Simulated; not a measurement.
# Te on Ta(110): change of the work function, part 2 of 5

Aim: the work function of Ta(110) at several coverages of Te (longbridge site), and the dipole that each adsorbate carries.

Plane-wave DFT, PBE, built-in PAW.

So far, work function, upper face (eV): step 2 (the clean slab) 4.76.

### Step 3. The covered slab, k-mesh 6×6×1, coverage 0.25 ML

System of this step: Te/Ta(110). The cell holds 17 atoms: 16 Ta and 1 Te. Its edges and angles: a = 5.733 Å, b = 5.733 Å, c = 27.713 Å, α = 90.0°, β = 90.0°, γ = 70.5°. Vacuum lies along c.

The clean slab as it ended is repeated in the plane and the adsorbate is set on one face; the cell's size fixes the coverage, and the k-mesh shrinks with it to keep the sampling density about even. Adsorbate and upper layers relax, since the dipole depends on the height.

File input.yaml:

```yaml
crystal:
  lattice:
    - [4.6810468914, -3.31, 0.0]
    - [4.6810468914, 3.31, 0.0]
    - [0.0, 0.0, 27.7133638858]
  atoms:
    - { symbol: Ta, position: [0.0, 0.0, 0.3247530699] }
    - { symbol: Ta, position: [0.25, 0.25, 0.409207756] }
    - { symbol: Ta, position: [0.0, 0.0, 0.4938365728] }
    - { symbol: Ta, position: [0.25, 0.25, 0.5749905916] }
    - { symbol: Ta, position: [0.0, 0.5, 0.3247530699] }
    - { symbol: Ta, position: [0.25, 0.75, 0.409207756] }
    - { symbol: Ta, position: [0.0, 0.5, 0.4938365728] }
    - { symbol: Ta, position: [0.25, 0.75, 0.5749905916] }
    - { symbol: Ta, position: [0.5, 0.0, 0.3247530699] }
    - { symbol: Ta, position: [0.75, 0.25, 0.409207756] }
    - { symbol: Ta, position: [0.5, 0.0, 0.4938365728] }
    - { symbol: Ta, position: [0.75, 0.25, 0.5749905916] }
    - { symbol: Ta, position: [0.5, 0.5, 0.3247530699] }
    - { symbol: Ta, position: [0.75, 0.75, 0.409207756] }
    - { symbol: Ta, position: [0.5, 0.5, 0.4938365728] }
    - { symbol: Ta, position: [0.75, 0.75, 0.5749905916] }
    - { symbol: Te, position: [0.0, 0.0, 0.6752469301] }
kpoints:
  mp_grid: { grid: [6, 6, 1] }
hamiltonian:
  xc: pbe
scf:
  occupations: { method: fermi_dirac, width: 0.1 }
  convergence: { dr2_threshold: 1.0e-08 }
efield:
  axis: 3
  dipole_correction: true
  ramp_position: 0.97
  ramp_width: 0.06
relax:
  f_tol: 0.02
  max_steps: 60
  constraints: [{ sites: [0, 1, 4, 5, 8, 9, 12, 13] }]
output:
  bader: true
  dos: { projected: true, e_range: [-8, 4] }
  write_potential: true
  write_density: true
  volumetric_format: npy
  elf: true
```

Run with:

```sh
dft run input.yaml --threads 4 --pin off --max-ram 6144MiB --backend cpu --events-out ev --progress --plain --runs-dir out
```

Numbers of over 12 decimals in the logs are rounded to 6 here.

What it wrote:

```text
[...]
Crystal: 17 atoms, lattice volume = 858.796 Å³
Basis set: ecut = 420 eV, 16809 PW (Γ), exchange–correlation on 80×80×384 points (8 copies of the dense FFT grid, shifted against one another)
Bands: 135, of which v1, the nominal top of the filled ones, is band 112 counted from 1 (111 counted from 0)
Symmetry: 4 space group operations
[...]
k-points: 13 of 36
[...]
SCF iter   1: F=—  HF=-165888.754469 eV  |F-HF|=—  |Δ(HF+E_count)|=         —  Δρ=6.10e-3  dr2=6.41e0  ethr=1.77e-3  p=-0.011 e·Å  D=-2.22e-3 V/Å  ΔV_dip=0.06 eV  dr2_dipole=1.99e-1  V_vac-E_F(+/−)=5.04/4.98 eV  ⟨swp⟩=10.2  Hψ=8921  notcnv=0
[...]
SCF iter   9: F=-165888.546981 eV  HF=-165888.546981 eV  |F-HF|=3.20e-8  |Δ(HF+E_count)|=   1.27e-7  Δρ=8.50e-7  dr2=7.36e-9  ethr=4.46e-12  p=-0.032 e·Å  D=-6.71e-3 V/Å  ΔV_dip=0.19 eV  dr2_dipole=5.71e-11  V_vac-E_F(+/−)=4.98/4.79 eV  ⟨swp⟩=14.7  Hψ=14077  notcnv=0
SCF 1 converged in 9 iterations: F = -165888.546981 eV  dr2 = 7.36e-9
[...]
relax step   1: F+E_penalty+E_count = -165888.54698088 eV  Δ(F+E_penalty+E_count) = +0.000e0 eV  max|allowed force component| = 3.027e0 eV/Å  Δτ_max = 0.0000 Å  (9 SCF iters, accepted)
[...]
SCF iter   1: F=—  HF=-165889.370658 eV  |F-HF|=—  |Δ(HF+E_count)|=         —  Δρ=4.45e-3  dr2=9.38e-1  ethr=3.39e-4  p=-0.032 e·Å  D=-6.71e-3 V/Å  ΔV_dip=0.19 eV  dr2_dipole=5.87e-2  V_vac-E_F(+/−)=4.98/4.79 eV  ⟨swp⟩=1.8  Hψ=5701  notcnv=0  defer=12
[...]
eigensolver tolerance schedule calibrated: the retry pair's looser diagonalisation under-reported the residual by θ = 0.19 (0.20/decade); ethr = c·dr2/N_el runs at the constant in force after the calibration composes with the one it found (an armed cap, an earlier calibration), c = 2.6e-2
[...]
SCF iter   2: F=—  HF=-165889.309055 eV  |F-HF|=—  |Δ(HF+E_count)|=   6.16e-2  Δρ=2.14e-3  dr2=9.48e-2  ethr=1.07e-4  p=0.013 e·Å  D=2.80e-3 V/Å  ΔV_dip=-0.08 eV  dr2_dipole=1.63e-3  V_vac-E_F(+/−)=4.72/4.79 eV  ⟨swp⟩=2.9  Hψ=3643  notcnv=0  defer=12
[...]
SCF iter  10: F=-165889.291192 eV  HF=-165889.291192 eV  |F-HF|=6.23e-9  |Δ(HF+E_count)|=   2.12e-8  Δρ=2.31e-7  dr2=6.39e-10  ethr=1.14e-12  p=-0.004 e·Å  D=-8.17e-4 V/Å  ΔV_dip=0.02 eV  dr2_dipole=3.69e-11  V_vac-E_F(+/−)=4.82/4.79 eV  ⟨swp⟩=13.8  Hψ=12743  notcnv=0
SCF 2 converged in 10 iterations: F = -165889.291192 eV  dr2 = 6.39e-10
relax step   2: F+E_penalty+E_count = -165889.29119215 eV  Δ(F+E_penalty+E_count) = -7.442e-1 eV  max|allowed force component| = 2.390e0 eV/Å  Δτ_max = 0.1950 Å  (10 SCF iters, accepted)
[...]
SCF iter   9: F=-165889.715786 eV  HF=-165889.715786 eV  |F-HF|=1.30e-8  |Δ(HF+E_count)|=   5.95e-8  Δρ=5.15e-7  dr2=5.43e-9  ethr=1.00e-12  p=0.020 e·Å  D=4.22e-3 V/Å  ΔV_dip=-0.12 eV  dr2_dipole=5.09e-13  V_vac-E_F(+/−)=4.68/4.79 eV  ⟨swp⟩=13.8  Hψ=13345  notcnv=0
SCF 3 converged in 9 iterations: F = -165889.715786 eV  dr2 = 5.43e-9
[...]
relax step   3: F+E_penalty+E_count = -165889.71578561 eV  Δ(F+E_penalty+E_count) = -4.246e-1 eV  max|allowed force component| = 1.059e0 eV/Å  Δτ_max = 0.1993 Å  (9 SCF iters, accepted)
[...]
relax step   4: F+E_penalty+E_count = -165889.86287905 eV  Δ(F+E_penalty+E_count) = -1.471e-1 eV  max|allowed force component| = 1.011e-1 eV/Å  Δτ_max = 0.1949 Å  (9 SCF iters, accepted)
[...]
relax step   5: F+E_penalty+E_count = -165889.86719722 eV  Δ(F+E_penalty+E_count) = -4.318e-3 eV  max|allowed force component| = 9.030e-2 eV/Å  Δτ_max = 0.0438 Å  (9 SCF iters, accepted)
[...]
relax step   6: F+E_penalty+E_count = -165889.86879229 eV  Δ(F+E_penalty+E_count) = -1.595e-3 eV  max|allowed force component| = 2.261e-2 eV/Å  Δτ_max = 0.0118 Å  (7 SCF iters, accepted)
SCF iter   1: F=—  HF=-165889.868935 eV  |F-HF|=—  |Δ(HF+E_count)|=         —  Δρ=9.06e-5  dr2=5.46e-4  ethr=5.70e-7  p=0.028 e·Å  D=5.89e-3 V/Å  ΔV_dip=-0.16 eV  dr2_dipole=8.45e-5  V_vac-E_F(+/−)=4.64/4.80 eV  ⟨swp⟩=2.0  Hψ=2708  notcnv=0
[...]
SCF iter   6: F=-165889.868873 eV  HF=-165889.868873 eV  |F-HF|=8.88e-9  |Δ(HF+E_count)|=   4.73e-8  Δρ=5.40e-7  dr2=7.21e-9  ethr=4.46e-12  p=0.028 e·Å  D=5.84e-3 V/Å  ΔV_dip=-0.16 eV  dr2_dipole=5.59e-10  V_vac-E_F(+/−)=4.64/4.81 eV  ⟨swp⟩=11.7  Hψ=13648  notcnv=0
SCF 7 converged in 6 iterations: F = -165889.868873 eV  dr2 = 7.21e-9
relax step   7: F+E_penalty+E_count = -165889.86887274 eV  Δ(F+E_penalty+E_count) = -8.045e-5 eV  max|allowed force component| = 2.057e-3 eV/Å  Δτ_max = 0.0019 Å  (6 SCF iters, accepted)
NSCF: frozen V_eff on 13 k-points
the band table was solved once a step of the walk had ended and its energy, with any forces and stress, was formed, with the checks that follow a solve (7705 applications of the Hamiltonian). They found nothing against the state; the energy, forces and stress were not computed again (output.eigenvalues in the input reference)
WARN: The output density's exchange-correlation potential varies sharply where the density is thin. Do not read a vacuum level from v_tot or v_xc, or from such a field of the output density. On a cell that repeats whose density bears no net charge and no dipole along the vacuum's axis use v_es (v_loc + v_h of the components); under efield.dipole_correction with no amplitude use v_es + v_field, which holds any externa [...]
SCF converged after 6 iterations
Free energy (F): -165889.868873 eV
[...]
Internal energy: -165889.132588 eV  (E = F + TS)
E sigma→0 (E₀):  -165889.500730 eV
Entropy (-TS):   -0.736285 eV (-43.311 meV/atom)
Fermi energy:    3.781469 eV
Dipole field:    D = 0.005858 V/Å  (p = 0.027804 e·Å, saw-weighted, corrected)
Work function:   Φ+ = 4.6430 eV   Φ− = 4.8053 eV
[...]
--- Forces (eV/Å), atoms counted from 1 ---
  atom   1  Ta     0.00000000    -0.00000000     0.42148993
  atom   2  Ta    -0.00555683     0.00000000    -0.34486369
  atom   3  Ta    -0.00000000    -0.00000000     0.00085674
  atom   4  Ta    -0.00040046    -0.00000000    -0.00186862
  atom   5  Ta    -0.00000000     0.00000000     0.38989420
  atom   6  Ta    -0.00000000     0.05016282    -0.43122020
  atom   7  Ta     0.00000000     0.00000000     0.00097792
  atom   8  Ta    -0.00000000    -0.00053675     0.00030012
  atom   9  Ta    -0.00000000    -0.00000000     0.38989420
  atom  10  Ta     0.00000000    -0.05016282    -0.43122020
  atom  11  Ta     0.00000000    -0.00000000     0.00097792
  atom  12  Ta     0.00000000     0.00053675     0.00030012
  atom  13  Ta     0.00000000    -0.00000000     0.35010933
  atom  14  Ta     0.00555683     0.00000000    -0.34486369
  atom  15  Ta    -0.00000000     0.00000000    -0.00097205
  atom  16  Ta     0.00040046     0.00000000    -0.00186862
  atom  17  Te    -0.00000000    -0.00000000     0.00205713
  max |Σ_I F_I| component: 1.95e-5 eV/Å
--- Band table (eV; the first three rows and the last of 13) ---
  k-point 0: bands = [... 108 lower, 3.7651, 4.0223, 4.1329, 4.1917, 4.3017, 4.3388, 4.8703, 4.8708, ... 19 higher]
  k-point 1: bands = [... 108 lower, 3.6567, 3.8456, 3.8720, 4.0732, 4.1230, 4.4245, 4.4604, 4.5813, ... 19 higher]
  k-point 2: bands = [... 108 lower, 3.4389, 3.5384, 3.5683, 3.6601, 3.7303, 3.7428, 3.8147, 3.9357, ... 19 higher]
  k-point 12: bands = [... 108 lower, 3.5949, 3.7031, 3.9079, 3.9342, 3.9400, 4.0058, 4.1206, 4.1711, ... 19 higher]
--- Relaxed structure (7 steps of the walk, 7 accepted, 0 SCFs on fresh bases) ---
  F+E_penalty+E_count = -165889.86887274 eV   max|allowed force component| = 2.057e-3 eV/Å
  atoms:
    - { symbol: Ta, position: [0.0, 0.0, 0.3247530699] }
    - { symbol: Ta, position: [0.25, 0.25, 0.409208] }
    - { symbol: Ta, position: [0, 0, 0.495192] }
    - { symbol: Ta, position: [0.243889, 0.243889, 0.575802] }
    - { symbol: Ta, position: [-5.551115123125783e-17, 0.5, 0.3247530699] }
    - { symbol: Ta, position: [0.25, 0.75, 0.409208] }
    - { symbol: Ta, position: [-5.551115123125783e-17, 0.5, 0.493595] }
    - { symbol: Ta, position: [0.273343, 0.726657, 0.576794] }
    - { symbol: Ta, position: [0.5, -5.551115123125783e-17, 0.3247530699] }
    - { symbol: Ta, position: [0.75, 0.25, 0.409208] }
    - { symbol: Ta, position: [0.5, -5.551115123125783e-17, 0.493595] }
    - { symbol: Ta, position: [0.726657, 0.273343, 0.576794] }
    - { symbol: Ta, position: [0.5, 0.5, 0.3247530699] }
    - { symbol: Ta, position: [0.75, 0.75, 0.409208] }
    - { symbol: Ta, position: [0.5, 0.5, 0.491803] }
    - { symbol: Ta, position: [0.756111, 0.756111, 0.575802] }
    - { symbol: Te, position: [0, 0, 0.653370] }
--- Bader charges: 17 sites ---
  site symbol  charge [e]  shift [e]
     0     Ta     -0.0998     0.0000
     1     Ta      0.1012     0.0000
     2     Ta      0.1336     0.0000
     3     Ta      0.0925     0.0000
     4     Ta     -0.1054     0.0000
     5     Ta      0.0924     0.0000
     6     Ta      0.0941     0.0000
     7     Ta      0.0997     0.0003
     8     Ta     -0.1054     0.0000
     9     Ta      0.0923     0.0000
    10     Ta      0.0941     0.0000
    11     Ta      0.0997     0.0003
    12     Ta     -0.1072     0.0000
    13     Ta      0.1012     0.0000
    14     Ta      0.0564     0.0000
    15     Ta      0.0925     0.0000
    16     Te     -0.7321     0.0007
  estimated error of the sums over rays = 7.4e-4 e
```

It took 6.6 min on 4 threads of Arm Neoverse V1, shared host; peak memory 3.2 GiB.

Step by step:

```
step  energy less that of the first step (eV)  largest force component (eV/Å)
   1                                   0.0000                          3.0270
   2                                  -0.7442                          2.3902
   3                                  -1.1688                          1.0586
   4                                  -1.3159                          0.1011
   5                                  -1.3202                          0.0903
   6                                  -1.3218                          0.0226
   7                                  -1.3219                          0.0021
```

Forces are held to the 4 operations that the run works with; a distortion that breaks them can't arise in this run.

The atoms that moved most (Å):

```
atom      dx      dy      dz  length
Te17   0.000   0.000  -0.606   0.606
Ta12   0.000   0.155   0.050   0.162
 Ta8   0.000  -0.155   0.050   0.162
 Ta4  -0.057   0.000   0.022   0.061
Ta16   0.057   0.000   0.022   0.061
Ta15   0.000   0.000  -0.056   0.056
 Ta3   0.000   0.000   0.038   0.038
Ta11   0.000   0.000  -0.007   0.007
```

Final coordinates:

```cif
data_structure
_symmetry_space_group_name_H-M 'P 1'
_symmetry_Int_Tables_number 1
_cell_length_a 5.7331
_cell_length_b 5.7331
_cell_length_c 27.7134
_cell_angle_alpha 90.000
_cell_angle_beta 90.000
_cell_angle_gamma 70.529
_cell_volume 858.80
loop_
_atom_site_label
_atom_site_type_symbol
_atom_site_fract_x
_atom_site_fract_y
_atom_site_fract_z
_atom_site_occupancy
Ta1 Ta 0.00000 0.00000 0.32475 1
Ta2 Ta 0.25000 0.25000 0.40921 1
Ta3 Ta 0.00000 0.00000 0.49519 1
Ta4 Ta 0.24389 0.24389 0.57580 1
Ta5 Ta 0.00000 0.50000 0.32475 1
Ta6 Ta 0.25000 0.75000 0.40921 1
Ta7 Ta 0.00000 0.50000 0.49360 1
Ta8 Ta 0.27334 0.72666 0.57679 1
Ta9 Ta 0.50000 0.00000 0.32475 1
Ta10 Ta 0.75000 0.25000 0.40921 1
Ta11 Ta 0.50000 0.00000 0.49360 1
Ta12 Ta 0.72666 0.27334 0.57679 1
Ta13 Ta 0.50000 0.50000 0.32475 1
Ta14 Ta 0.75000 0.75000 0.40921 1
Ta15 Ta 0.50000 0.50000 0.49180 1
Ta16 Ta 0.75611 0.75611 0.57580 1
Te17 Te 0.00000 0.00000 0.65337 1
```

Numbers from this step:

| Property | Result |
| --- | --- |
| energy at zero smearing | -165889.5007 eV |
| work function, upper face | 4.643 eV |
| work function, lower face | 4.805 eV |
| dipole along the normal | 0.02780 e·Å |
| step between the vacuum levels | -0.1624 eV |

Running mean over 2.341 Å of the planar mean; the ramp of the sawtooth is left out. Table of electron's electrostatic potential energy less the Fermi level by z:

```
z (Å)  electron's electrostatic potential energy less the Fermi level (eV)
    4                                                                 4.80
    5                                                                 4.79
    6                                                                 4.61
    7                                                                 2.95
    8                                                                -5.19
    9                                                                -10.1
   10                                                                -10.0
   11                                                                -9.98
   12                                                                -9.99
   13                                                                -9.96
   14                                                                -10.1
   15                                                                -10.5
   16                                                                -10.3
   17                                                                -5.86
   18                                                                 1.21
   19                                                                 3.24
   20                                                                 4.19
   21                                                                 4.62
   22                                                                 4.64
   23                                                                 4.64
   24                                                                 4.64
```

The density of states has structure finer than the step of the table below, so its rows give means over 0.5 eV, whole bins alone (the curve runs from -8 to 1.98 eV). Peaks (eV: height): -2.95: 19.5, -1.41: 49.1, -1.11: 34.9, -1.02: 36.6, -0.75: 29.6, -0.27: 32.6, 0.96: 23.9.

Density of states against energy, zero at the Fermi level; means over each step:

energy (eV), density of states (states/eV a cell) and a bar:
```
     -7.5        0.2 
     -7.0        0.9 #
     -6.5        1.0 #
     -6.0        2.2 ##
     -5.5        2.4 ###
     -5.0        3.5 ####
     -4.5        5.3 ######
     -4.0       11.0 ############
     -3.5       12.5 ##############
     -3.0       17.4 ####################
     -2.5       12.3 ##############
     -2.0       12.4 ##############
     -1.5       22.2 #########################
     -1.0       26.1 ##############################
     -0.5       25.5 #############################
      0.0       22.3 ##########################
      0.5       11.5 #############
      1.0       11.8 #############
      1.5        9.8 ###########
```

Projected DOS per atom over height of the atomic layer and energy from the Fermi level. Layers: Ta4 Ta4 Ta4 Ta4 Te from below.

Ten even steps from '0' (0.00 states/eV) to '9' (2.01 states/eV), each cell a mean:
```
42231
32230
42231
43230
85571
96662
87772
79861
22336
22349
45435
35436
23336
12323
11111
00010
00000
00000
00000
00000
00000
00000
```
Columns: height of the atomic layer (Å) from 9 to 18.1; rows upwards: energy from the Fermi level (eV) from -7.96 to 1.95.

Valence density in the ca plane at fractional y = 0.000, with atoms of Ta and Te within 0.2 Å of it. It is the smooth field of the valence electrons, not physical close to the nuclei.

Ten steps, logarithmic in the rise over the least value, from '0' (0 e/Å³) to '9' (15 e/Å³), each cell a mean:
```
76522211123577752111123589852100000000000000
65322222222456532111122356532100000000000000
32222222222233222222212233221000000000000000
22212222221222222222211111110000000000000000
33222222222233222222211100000000000000000000
65322222222466532222111000000000000000000000
76522211223677642221111000000000000000000000
77522211223677752221111000000000000000000000
76422222222567642222111000000000000000000000
54222222222344422222211000000000000000000000
22212222222222222222211111000000000000000000
22212222222222222222211222210000000000000000
54222222222344422221122344321000000000000000
76422222222567642111122478742100000000000000
67522211123676752111123699853100000000000000
```
Columns run along c (16.0 Å, from fractional 0.33 to 0.90 of the cell), rows up along a (5.7 Å). Atoms in or near the plane, at fractional coordinates: Ta at (0.50, 0.00), Ta at (0.49, 0.50), Te at (0.65, 0.00).

Electrostatic potential energy in the ca plane at fractional y = 0.000, with atoms of Ta and Te within 0.2 Å of it. With pseudopotentials it is smooth inside the atoms' cores, unlike the true potential.

Values in eV, 8 rows by 16 columns, each cell a mean:
```
-35   1   4   1 -35 -25   4   4  -6  -1   0   8   8   8   8   8
 -3   4   2   5  -3   0   4   2   1  -3   6   8   8   8   8   8
 -9   4   2   4 -10  -4   3   2   7   7   8   8   8   8   8   8
-42   1   5  -1 -44 -29   4   5   7   8   8   8   8   8   8   8
-36   1   4   0 -37 -23   4   4   7   8   8   8   8   8   8   8
 -3   4   2   5  -3   0   3   2   6   7   8   8   8   8   8   8
-10   4   2   4 -10  -5   4   3  -2  -7   5   8   8   8   8   8
-42   1   5   0 -42 -31   4   4  -5   4  -2   8   8   8   8   8
```
Columns run along c (16.0 Å, from fractional 0.33 to 0.90 of the cell; values clipped at the 3rd and 97th percentile), rows up along a (5.7 Å). Atoms in or near the plane, at fractional coordinates: Ta at (0.50, 0.00), Ta at (0.49, 0.50), Te at (0.65, 0.00).

ELF in the ca plane at fractional y = 0.000, with atoms of Ta and Te within 0.2 Å of it. It is the smooth field of the valence electrons, not physical close to the nuclei.

Ten even steps from '0' (0.00) to '9' (0.81), each cell a mean:
```
47536544542774762554456410168986310000000000
86335534552478633554357543579985210000000000
33355434565333235543347776789863100000000000
44565434566433356543345677777532000000000000
43355434564233335543444444443210000000000000
86336544552478633544444321110000000000000000
47536644543764752554455310000000000000000000
17636655543842762565555310000000000000000000
77436544542687742554444321000000000000000000
64345434553355424543444433221100000000000000
33455434565433346543344566665421000000000000
33455434566433346543346777888752100000000000
64345434553245424553347655689974200000000000
78436544542687842554356521369985310000000000
16636645543851672564455300058986310000000000
```
Columns run along c (16.0 Å, from fractional 0.33 to 0.90 of the cell), rows up along a (5.7 Å). Atoms in or near the plane, at fractional coordinates: Ta at (0.50, 0.00), Ta at (0.49, 0.50), Te at (0.65, 0.00).

The relaxation took 7 steps and lowered the energy by 1.3 eV; the largest force on the free atoms ends at 0.0021 eV/Å.

By hand: a sheet of dipoles makes a step −p/(ε₀A) in the electron's potential. With e/ε₀ = 180.95 V·Å, p = 0.02780 e·Å and A = 30.99 Å², that is −180.95 × (0.02780) / 30.99 = -0.162 eV, and the two vacuum levels of the run differ by -0.162 eV.

The covered face has 4.64 eV, -0.12 eV against the clean one; the bare back face has moved by -0.01 eV, a measure of how thin the slab is.

[end of part 2 of 5]

[Logs are printed without paths, hosts, clocks, repeated set-up lines and the standing remarks that a program may print on its own settings, such as how far it seeks lower states.]

[Hosts, paths, dates, database ids (printed as entryN), source tags and the programs' standing remarks are cut or masked in the printed files.]

[Maps of the electrostatic potential energy from the program leave out the sawtooth potential of an applied field or a dipole correction, so their vacuum need not be flat; planar profiles and work functions include it.]

[The density of states shown here was stored with 400 of the rows of the run's finer table, so its peaks can read low, often by over a quarter, or be missed, and its means over a window can be off by a tenth or more.]
